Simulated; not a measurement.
## Slab of diamond Ge (111), 6 layers

The slab is cut from the diamond crystal, the stable phase, as relaxed on PAW files (22.84 Å³/atom), with 16 Å of vacuum and a dipole correction:

```
CELL_PARAMETERS angstrom
4.01246 0.00000 0.00000
-2.00623 3.47489 0.00000
0.00000 0.00000 23.37140
ATOMIC_POSITIONS crystal
Ge 0.00000 0.00000 0.34230
Ge 0.33333 0.66667 0.37734
Ge 0.33333 0.66667 0.48248
Ge 0.66667 0.33333 0.51752
Ge 0.66667 0.33333 0.62266
Ge 0.00000 0.00000 0.65770
```

All numbers are r²SCAN results (scalar-relativistic) from the program, with a Γ-centred 7×7×1 k mesh, Fermi–Dirac smearing of 0.02 eV, no spin polarisation. Methods: LAPW: all electrons, basis error target 1 meV/atom; PAW: frozen-core files, cutoff 500 eV.

The bulk energy comes from a cell in the slab's orientation on a 7×7×3 mesh. The surface energy is (E(slab) − N·E(bulk))/2A at zero smearing, the mean of both faces; thin slabs carry quantum-size effects.

The PAW files were made under PBE. Real surfaces of this kind reconstruct, which a 1×1 cell forbids.

Question: As cut, the LAPW slab lies 2.138 eV above 6 atoms of bulk. What surface energy is that?

Answer: Over two faces of 13.94 Å² it is 76.7 meV/Å², and times 16.02 J/m² per eV/Å² that gives γ = 1.229 J/m².

```
method  γ as cut (J/m²)  γ relaxed (J/m²)  Φ as cut (eV)  Φ relaxed (eV)
  LAPW            1.229             1.207           4.89            4.83
```

Question: How do the spacings between the planes relax?

Answer: From the bottom face up: d12 -5.8 % of 0.819 Å, d23 +3.6 % of 2.457 Å, d34 -1.8 % of 0.819 Å, d45 +3.6 % of 2.457 Å, d56 -5.8 % of 0.819 Å.

Question: What changes if the vacuum is set to 11 Å?

Answer: LAPW then gives: no gap, work function 4.83 eV; PAW: no gap, work function 4.83 eV. The program warns that the vacuum is too thin.

Question: A 2p core hole is made on one atom of each kind in every 1×1 cell (PAW hole dataset, neutral cell, valence without spin). What does it cost by layer?

Answer: layer 1 1229.41 eV, layer 2 1229.93 eV, layer 3 1230.11 eV. Shifts between layers mean more than the absolute values, and a whole layer of holes screens otherwise than one hole.

Timing: 9 timed runs behind this (inputs of 6 atoms) needed 7.1 s to 3 min of wall time each (median 58 s), on 2 threads of Arm Neoverse V2. Launch command: `dft run input.yaml --threads 2 --pin off --max-ram 4096MiB --backend cpu --events-out ev --progress --plain --runs-dir out`. The hosts were shared with other jobs. The program was a development build.
